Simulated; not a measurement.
Theory: DFT PBE, scalar-relativistic, plane waves, PAW. Settings: cutoff 420 eV, Γ-centred meshes spaced at most about 0.3 Å⁻¹, and about 0.25 Å⁻¹ or finer for metals (2π included), Gaussian smearing. No spin polarisation.

These are static total energies at zero pressure.

Compare these two cells of In3Se2, each relaxed at this level.

A.

```
In Se
1.0
     2.08390    1.20314    9.30833
    -2.08390    1.20314    9.30833
     0.00000   -2.40628    9.30833
In Se
3 2
Cartesian
  0.0000 0.0000 22.1771
  0.0000 0.0000 5.7479
  0.0000 0.0000 0.0000
  0.0000 0.0000 11.3288
  0.0000 0.0000 16.5961
```

B.

```
In Se
1.0
     3.99575    0.00000    0.00000
     0.00000    3.99575    0.00000
     0.00000    0.00000    8.96355
In Se
3 2
Direct
  0.00000 0.00000 0.00000
  0.50000 0.00000 0.60558
  0.00000 0.50000 0.39442
  0.50000 0.00000 0.19820
  0.00000 0.50000 0.80180
```

Task: Which is lower in energy, and by how much?

Result: A is lower, by 118 meV/atom. A has the anti-tetradymite type, space group R-3m (No. 166), 28.0 Å³/atom and no gap on its mesh; B has space group P-4m2 (No. 115), 28.6 Å³/atom and no gap. Counting Se atoms around In (those within 1.25 times the shortest such distance or 1.15 times the sum of covalent radii, 1.27 where that leaves under three; a plus sign parts nearer from farther groups; the shortest distance is added where it exceeds 1.18 times the sum of covalent radii; a slash parts the counts of unlike sites), A has In 3/6 from 3.1 Å and B has In 4/4+1 from 3.3 Å. Both come from invented guesses.

In R-3m, P-4m2 an odd number of electrons in the primitive cell allows no gap without spin; a larger cell or a magnetic state could open one. Cells relaxed within their symmetry can be saddle points.
